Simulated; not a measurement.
Method: DFT PBE, scalar-relativistic, plane waves, PAW. All cells share a 420 eV cutoff and Γ-centred k meshes spaced about 0.3 Å⁻¹ or finer (0.25 for metals, 2π included). No spin polarisation.

Relaxed forms of CaF2:

Cell 1. Space group P-3m1 (No. 164), trigonal, a = 3.609 Å, c = 5.094 Å. Ca has 6 F at 2.29 Å; F is surrounded by 3 Ca at 2.29 Å and 3 F at 2.83 Å.

Cell 2. Space group Fm-3m (No. 225), cubic, a = 5.511 Å. Around Ca lie 8 F at 2.39 Å; F is surrounded by 4 Ca at 2.39 Å and 6 F at 2.76 Å.

Cell 3. Space group P4_2/mnm (No. 136), tetragonal, a = 5.238 Å, c = 3.583 Å. Ca has 6 F at 2.28–2.29 Å; F is surrounded by 3 Ca at 2.28–2.29 Å.

Their energies and Kohn–Sham gaps, in order of energy:

```csv
row,ΔE (meV/atom),gap on mesh (eV)
a,0,7.14
b,36,6.77
c,133,6.59
```

Question: Which row belongs to which cell?

Answer: Row a is cell 2, row b is cell 3, row c is cell 1. Counting F atoms around Ca (those within 1.25 times the shortest such distance or 1.15 times the sum of covalent radii): cell 1 (cadmium iodide type, P-3m1, 19.1 Å³/atom) has Ca 6; cell 2 (fluorite type, Fm-3m, 13.9 Å³/atom) has Ca 8; cell 3 (rutile type, P4_2/mnm, 16.4 Å³/atom) has Ca 6.

Gaps are read on each cell's k mesh and can be smaller between its points; Kohn–Sham gaps at this level usually fall short of measured ones. No dispersion correction is applied, so the spacing and binding between layers, chains or molecules are poorly described (P-3m1), and this can change margins and order among such cells. With atoms moved at random, cell 2 and cell 3 came back. Cell 1 had no clear such test and can be a saddle point.

Wall times, where recorded: PBE cell relaxation (3 runs, 3 to 6 atoms), 6 to 21 s each on one thread; PBE phonon run, 35 s on 3 threads. They ran on Intel Xeon at 2.7 GHz. Launch command of the longest: `dft run input.yaml --threads 3 --pin off --max-ram 7680MiB --backend cpu --events-out ev --progress --plain --runs-dir out`. This isn't a like-for-like benchmark. The hosts were shared, and the program was a development build.
